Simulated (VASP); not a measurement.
# ZnS (P6_3mc) in VASP: a series of runs

The runs below take ZnS through single point, with r2SCAN.

Program: VASP 6.6.1. These are calculated values, not measurements. Logs are shortened: lines on timing, memory, paths and dates and some standing lists are left out, and cuts for length are marked.

**What was measured.**

From a printed reference work, monograph, for a bulk crystal of ZnS at 4 K: band gap 3.911 eV (direct).

How close the calculation comes is told below.

## 1. The cell of the first run

The structure is hexagonal, space group P6_3mc (No. 186). Conventional cell: a = 3.782 Å, b = 3.782 Å, c = 6.206 Å, α = 90.00°, β = 90.00°, γ = 120.00°. Within 3.1 Å of Zn (site symmetry 3m) lie 4 S at 2.32 Å. S (site symmetry 3m) has 4 Zn at 2.32 Å within 3.1 Å.

## 2. Single point, r2SCAN

POSCAR reads:

```
ZnS
1.0
    3.7815874883     -0.0000000029      0.0000000000
   -1.8907937416      3.2749508329      0.0000000000
    0.0000000000      0.0000000000      6.2058267600
Zn S
2 2
Direct
    0.3333333333      0.6666666667      0.0053942600
    0.6666666667      0.3333333333      0.5053942600
    0.3333333333      0.6666666667      0.3796057400
    0.6666666667      0.3333333333      0.8796057400
```

INCAR.step1 reads:

```
SYSTEM = ZnS
PREC = Accurate ; ENCUT = 520
ISMEAR = -1 ; SIGMA = 0.02
LREAL = .False. ; LASPH = .True.
NELM = 100 ; NBANDS = 26
GGA = PE ; ALGO = Normal
EDIFF = 1E-4 ; LWAVE = .True.
LCHARG = .False.
```

INCAR.step2 reads:

```
SYSTEM = ZnS
PREC = Accurate ; ENCUT = 520
EDIFF = 1E-7 ; ISMEAR = -1
SIGMA = 0.02 ; LREAL = .False.
LASPH = .True. ; NELM = 100
ALGO = Normal ; ISIF = 2
LWAVE = .False. ; LCHARG = .False.
METAGGA = R2SCAN ; LMIXTAU = .True.
NBANDS = 26 ; ISTART = 1
```

KPOINTS reads:

```
regular mesh
0
Gamma
  12 12 6
  0 0 0
```

Potentials or basis: VASP PAW PBE potentials, release 64 (Zn, S).

Command:

```sh
$ cat potpaw_PBE.64/Zn/POTCAR potpaw_PBE.64/S/POTCAR > POTCAR
$ cp INCAR.step1 INCAR
$ mpirun -np 1 vasp_std > vasp.out
$ cp INCAR.step2 INCAR
$ mpirun -np 1 vasp_std > vasp.out
```

OUTCAR:

```text
SYSTEM = ZnS
   PREC = Accurate
   ENCUT = 520
   EDIFF = 1E-7
   ISMEAR = -1
   LREAL = .False.
   LASPH = .True.
   NELM = 100
   ISIF = 2
   METAGGA = R2SCAN
   ISTART = 1

 ion  position               nearest neighbor table
   1  0.333  0.667  0.005-   4 2.32   4 2.32   4 2.32   3 2.32
   2  0.667  0.333  0.505-   3 2.32   3 2.32   3 2.32   4 2.32
   3  0.333  0.667  0.380-   2 2.32   2 2.32   2 2.32   1 2.32
   4  0.667  0.333  0.880-   1 2.32   1 2.32   1 2.32   2 2.32

  LATTYP: Found a hexagonal cell.
 ALAT       =     3.7815874883
 C/A-ratio  =     1.6410639128

  Lattice vectors:

 A1 = (   3.7815874883,  -0.0000000029,   0.0000000000)
 A2 = (  -1.8907937416,   3.2749508329,   0.0000000000)
 A3 = (   0.0000000000,   0.0000000000,   6.2058267600)

Analysis of symmetry for initial positions (statically):
=====================================================================
 Subroutine PRICEL returns:
 Original cell was already a primitive cell.

 Routine SETGRP: Setting up the symmetry group for a
 hexagonal supercell.

 Subroutine GETGRP returns: Found 12 space group operations
 (whereof  6 operations were pure point group operations)
 out of a pool of 24 trial point group operations.

The static configuration has the point symmetry C_3v.
 The point group associated with its full space group is C_6v.

Analysis of symmetry for dynamics (positions and initial velocities):
=====================================================================
 Subroutine PRICEL returns:
 Original cell was already a primitive cell.

 Routine SETGRP: Setting up the symmetry group for a
 hexagonal supercell.

 Subroutine GETGRP returns: Found 12 space group operations
 (whereof  6 operations were pure point group operations)
 out of a pool of 24 trial point group operations.

The dynamic configuration has the point symmetry C_3v.
 The point group associated with its full space group is C_6v.

 Subroutine INISYM returns: Found 12 space group operations
 (whereof  6 operations are pure point group operations),
 and found     1 'primitive' translations

----------------------------------------------------------------------------------------

                                     Primitive cell

  volume of cell :      76.8561

  direct lattice vectors                    reciprocal lattice vectors
     3.781587488 -0.000000003  0.000000000     0.264439208  0.152674048  0.000000000
    -1.890793742  3.274950833  0.000000000     0.000000000  0.305348096  0.000000000
     0.000000000  0.000000000  6.205826760     0.000000000  0.000000000  0.161138884

  length of vectors
     3.781587488  3.781587488  6.205826760     0.305348096  0.305348096  0.161138884

  position of ions in fractional coordinates (direct lattice)
     0.333333333  0.666666667  0.005394260
     0.666666667  0.333333333  0.505394260
     0.333333333  0.666666667  0.379605740
     0.666666667  0.333333333  0.879605740

  ion indices of the primitive-cell ions
   primitive index   ion index
                 1           1
                 2           2
                 3           3
                 4           4

----------------------------------------------------------------------------------------

 KPOINTS: regular mesh

Automatic generation of k-mesh.
 Grid dimensions read from file:
 generate k-points for:   12   12    6

 Generating k-lattice:

  Cartesian coordinates                     Fractional coordinates (reciprocal lattice)
     0.022036601  0.012722837  0.000000000     0.083333333 -0.000000000  0.000000000
     0.000000000  0.025445675  0.000000000    -0.000000000  0.083333333  0.000000000
     0.000000000  0.000000000  0.026856481     0.000000000  0.000000000  0.166666667

  Length of vectors
     0.025445675  0.025445675  0.026856481

  Shift w.r.t. Gamma in fractional coordinates (k-lattice)
     0.000000000  0.000000000  0.000000000

 Subroutine IBZKPT returns following result:
 ===========================================

 Found     76 irreducible k-points:

 Following reciprocal coordinates:
            Coordinates               Weight
  0.000000  0.000000  0.000000      1.000000
  0.083333  0.000000  0.000000      6.000000
  0.166667  0.000000  0.000000      6.000000
  0.250000  0.000000  0.000000      6.000000
  0.333333  0.000000  0.000000      6.000000
  0.416667  0.000000  0.000000      6.000000
[... 16 lines left out ...]
  0.250000  0.000000  0.166667     12.000000
  0.333333  0.000000  0.166667     12.000000
 [... further k-points ...]
   k-points           NKPTS =     76   k-points in BZ     NKDIM =     76   number of bands    NBANDS=     26
   number of dos      NEDOS =    301   number of ions     NIONS =      4
   total plane-waves  NPLWV =  37632
   dimension x,y,z NGX =    28 NGY =   28 NGZ =   48
   dimension x,y,z NGXF=    56 NGYF=   56 NGZF=   96
   ions per type =               2   2
   NGX,Y,Z   is equivalent  to a cutoff of  12.31, 12.31, 12.86 a.u.
   NGXF,Y,Z  is equivalent  to a cutoff of  24.62, 24.62, 25.72 a.u.
 SYSTEM =  ZnS
   PREC   = accura    normal or accurate (medium, high low for compatibility)
   ISTART =      1    job   : 0-new  1-cont  2-samecut
   ICHARG =      0    charge: 1-file 2-atom 10-const
   ISPIN  =      1    spin polarized calculation?
   LNONCOLLINEAR =      F non collinear calculations
   LSORBIT =      F    spin-orbit coupling
   LASPH  =      T    aspherical Exc in radial PAW
   ENCUT  =  520.0 eV  38.22 Ry    6.18 a.u.   7.03  7.03 11.54*2*pi/ulx,y,z
   NELM   =    100;   NELMIN=  2; NELMDL=  0     # of ELM steps
   EDIFF  = 0.1E-06   stopping-criterion for ELM
   LREAL  =      F    real-space projection
   EDIFFG = 0.1E-05   stopping-criterion for IOM
   NSW    =      0    number of steps for IOM
   IBRION =     -1    ionic relax: 0-MD 1-quasi-New 2-CG
   NFREE  =      0    steps in history (QN), initial steepest desc. (CG)
   ISIF   =      2    stress and relaxation
   ISYM   =      2    0-nonsym 1-usesym 2-fastsym
   POTIM  = 0.5000    time-step for ionic-motion
   TEBEG  =    0.0;   TEEND  =   0.0 temperature during run
   PSTRESS=    0.0 pullay stress
   NELECT =      36.0000    total number of electrons
   NUPDOWN=      -1.0000    fix difference up-down
   EMIN   =  10.00;   EMAX   =-10.00  energy-range for DOS
   EFERMI =   0.00;   METHOD = LEGACY
   ISMEAR =    -1;   SIGMA  =   0.02  broadening in eV -4-tet -1-fermi 0-gaus
   EFERMI_NEDOS =   21; number of points for ismear=-14 and -15
   IALGO  =     38    algorithm
   IMIX   =      4    mixing-type and parameters
     AMIX     =   0.40;   BMIX     =  1.00
     AMIX_MAG =   1.60;   BMIX_MAG =  1.00
  volume/ion in A,a.u.               =      19.21       129.66
  Fermi-wavevector in a.u.,A,eV,Ry     =   1.271402  2.402601 21.993306  1.616462
  Thomas-Fermi vector in A             =   2.404337
   LORBIT       =      0    0 simple, 1 ext, 2 COOP (PROOUT), +10 PAW based schemes
   METAGGA = R2SCAN    functional components
   LHFCALC =     F    Hartree Fock is set to
   AEXX    =    0.0000 exact exchange contribution
   IVDW    =     0    specifies the selected vdW correction
   LEPSILON=     F    determine dielectric tensor
   LRPA    =     F    only Hartree local field effects (RPA)
 non-spin polarized calculation
  energy-cutoff  :      520.00
  volume of cell :       76.86
 maximum number of plane-waves:      2082
   NGX = 15   NGY = 15   NGZ = 23

 number of electron      36.0000003 magnetization

 Free energy of the ion-electron system (eV)
  ---------------------------------------------------
  ext. energy  EPLUGINS =         0.00000000
  ---------------------------------------------------
  free energy    TOTEN  =       -37.71647735 eV

  energy without entropy =      -37.71647735  energy(sigma->0) =      -37.71647735

 E-fermi :   2.4692     XC(G=0): -10.4114

 val. band max:        2.1030584424   @ k =   0.0000   0.0000   0.0000
 cond. band min:       4.9837185303   @ k =   0.0000   0.0000   0.0000
 fundamental gap:      2.8806600879
 Fermi energy:         2.4692405134

 k-point     1 :       0.0000    0.0000    0.0000
  band No.  band energies     occupation
      1     -11.7932      2.00000
      2     -10.7960      2.00000
      3      -4.5131      2.00000
      4      -4.4974      2.00000
      5      -4.4974      2.00000
      6      -4.4027      2.00000
[... 18 lines left out ...]
     25      10.3483      0.00000
     26      12.0689      0.00000

 k-point     2 :       0.0833    0.0000    0.0000
  band No.  band energies     occupation
      1     -11.7429      2.00000
      2     -10.7674      2.00000
      3      -4.5080      2.00000
      4      -4.4954      2.00000
      5      -4.4869      2.00000
      6      -4.3975      2.00000
[... 18 lines left out ...]
     25      10.5791      0.00000
     26      11.6652      0.00000

 k-point     3 :       0.1667    0.0000    0.0000
  band No.  band energies     occupation
      1     -11.5985      2.00000
      2     -10.6900      2.00000
      3      -4.5115      2.00000
      4      -4.4720      2.00000
      5      -4.4595      2.00000
      6      -4.3766      2.00000
[... 18 lines left out ...]
     25      10.8659      0.00000
     26      11.2159      0.00000

 k-point     4 :       0.2500    0.0000    0.0000
  band No.  band energies     occupation
      1     -11.3815      2.00000
      2     -10.5884      2.00000
      3      -4.5121      2.00000
      4      -4.4418      2.00000
      5      -4.4263      2.00000
      6      -4.3263      2.00000
[... 18 lines left out ...]
     25      11.2647      0.00000
     26      11.5710      0.00000
[... 496 lines left out ...]
      1     -11.5454      2.00000
      2     -10.7602      2.00000
      3      -4.5196      2.00000
      4      -4.4664      2.00000
      5      -4.4536      2.00000
      6      -4.3873      2.00000
[... 18 lines left out ...]
     25      11.0145      0.00000
     26      11.1840      0.00000

 k-point    23 :       0.2500    0.0000    0.1667
  band No.  band energies     occupation
      1     -11.3336      2.00000
      2     -10.6473      2.00000
      3      -4.5198      2.00000
      4      -4.4435      2.00000
      5      -4.4183      2.00000
      6      -4.3350      2.00000
[... 18 lines left out ...]
     25      11.3668      0.00000
     26      11.8540      0.00000

 k-point    24 :       0.3333    0.0000    0.1667
  band No.  band energies     occupation
      1     -11.0904      2.00000
      2     -10.5442      2.00000
      3      -4.5084      2.00000
      4      -4.4139      2.00000
      5      -4.3885      2.00000
      6      -4.2478      2.00000
[... 18 lines left out ...]
     25      11.5657      0.00000
     26      12.6747      0.00000

 [... further k-points ...]

------------------------ aborting loop because EDIFF is reached ----------------------------------------

  FORCE on cell =-STRESS in cart. coord.  units (eV):
  Direction    XX          YY          ZZ          XY          YZ          ZX
  --------------------------------------------------------------------------------------
  -------------------------------------------------------------------------------------
  Total        0.7965071      0.7965071      0.7834117      0.0000000     -0.0000000      0.0000000
  in kB       16.6043420     16.6043420     16.3313496      0.0000000     -0.0000000      0.0000000
  external PRESSURE =      16.5133445 kB  Pullay stress =       0.0000000 kB

 VOLUME and BASIS-vectors are now :
 -----------------------------------------------------------------------------
  energy-cutoff  :      520.00
  volume of cell :       76.86
      direct lattice vectors                 reciprocal lattice vectors
     3.781587488 -0.000000003  0.000000000     0.264439208  0.152674048  0.000000000
    -1.890793742  3.274950833  0.000000000     0.000000000  0.305348096  0.000000000
     0.000000000  0.000000000  6.205826760     0.000000000  0.000000000  0.161138884

 POSITION                                       TOTAL-FORCE (eV/Angst)
 -----------------------------------------------------------------------------------
      0.00000      2.18330      0.03348        -0.000000      0.000000      0.000564
      1.89079      1.09165      3.13639         0.000000     -0.000000      0.000564
      0.00000      2.18330      2.35577        -0.000000     -0.000000     -0.000564
      1.89079      1.09165      5.45868        -0.000000     -0.000000     -0.000564
 -----------------------------------------------------------------------------------
    total drift:                               -0.000000     -0.000000     -0.014516

  FREE ENERGIE OF THE ION-ELECTRON SYSTEM (eV)
  ---------------------------------------------------
  free  energy   TOTEN  =       -37.7164773502 eV

  energy  without entropy=      -37.7164773501  energy(sigma->0) =      -37.71647735
```

Run time: 8.3 min. Hardware: 1 thread of Oxide Virtual Turin-like, shared host; peak memory 0.24 GiB.

What came out:

| Item | Value |
| --- | --- |
| Free energy | -37.7165 eV |
| Pressure | 1.7 GPa |
| Band gap on the k mesh | 2.88 eV |

Caveat: the PAW data sets were made with another functional, which shifts forces and pressure a little. r2SCAN opens gaps a little over a GGA but as a rule still falls short of measured ones.

## 3. Single point, r2SCAN

This run uses another cell than the first one, of 19.61 Å³/atom.

POSCAR reads:

```
ZnS
1.0
    3.8071395300      0.0000000000      0.0000000000
   -1.9035697700      3.2970795500      0.0000000000
    0.0000000000      0.0000000000      6.2477592900
Zn S
2 2
Direct
    0.3333333300      0.6666666700      0.0053942600
    0.6666666700      0.3333333300      0.5053942600
    0.3333333300      0.6666666700      0.3796057400
    0.6666666700      0.3333333300      0.8796057400
```

INCAR.step1 reads:

```
  ALGO = Normal
  EDIFF = 1E-4
  ENCUT = 520
  GGA = PE
  ISMEAR = -1
  LASPH = T
  LCHARG = F
  LREAL = F
  LWAVE = T
  NBANDS = 26
  NELM = 80
  PREC = Accurate
  SIGMA = 0.02
```

INCAR.step2 reads:

```
  ALGO = Normal
  EDIFF = 1E-6
  ENCUT = 520
  ISIF = 2
  ISMEAR = -1
  ISTART = 1
  LASPH = T
  LCHARG = F
  LMIXTAU = T
  LREAL = F
  LWAVE = F
  METAGGA = R2SCAN
  NBANDS = 26
  NELM = 80
  PREC = Accurate
  SIGMA = 0.02
```

KPOINTS reads:

```
k-points
0
Gamma
  12 12 6
```

Potentials or basis: VASP PAW PBE potentials, release 64 (Zn, S).

Command:

```sh
$ cat potpaw_PBE.64/Zn/POTCAR potpaw_PBE.64/S/POTCAR > POTCAR
$ cp INCAR.step1 INCAR
$ mpirun -np 1 vasp_std > vasp.out
$ cp INCAR.step2 INCAR
$ mpirun -np 1 vasp_std > vasp.out
```

It took 8.2 min on 1 thread of Oxide Virtual Turin-like, shared host; peak memory 0.25 GiB.

Results (log left out):

```
Free energy            : -37.7238 eV
Pressure               : 0.0 GPa
Band gap on the k mesh : 2.78 eV
```

Forces on the atoms (eV/Å):
```
Zn   0.000  0.000  0.003
Zn   0.000  0.000  0.003
S    0.000  0.000 -0.003
S    0.000  0.000 -0.003
```

Levels at points of the mesh, in eV from the valence-band top:
```tsv
k point	band 14	band 15	band 16	band 17	band 18	band 19	band 20	band 21	band 22	band 23
(0.00, 0.00, 0.00)	-0.92	-0.92	-0.09	0.00	0.00	2.78	3.62	6.80	6.80	7.07
(0.50, 0.00, 0.00)	-4.18	-3.35	-2.31	-1.73	-0.91	4.05	4.77	5.45	7.37	7.99
(0.00, 0.00, 0.50)	-2.90	-0.48	-0.48	-0.48	-0.48	4.11	4.11	7.26	7.26	7.26
(0.50, 0.00, 0.50)	-4.95	-1.68	-1.68	-1.66	-1.66	3.96	3.96	5.66	5.66	9.38
```

Caveat: the PAW data sets were made with another functional, which shifts forces and pressure a little.

## 4. How close it comes

Step 3. Measured gap of ZnS: 3.911 eV (direct; 4 K; a printed reference work, monograph). This calculation gives 2.78 eV (-1.13 eV). The value is that of r2SCAN on a finite k mesh, which can miss the band edges, without temperature or zero-point motion.
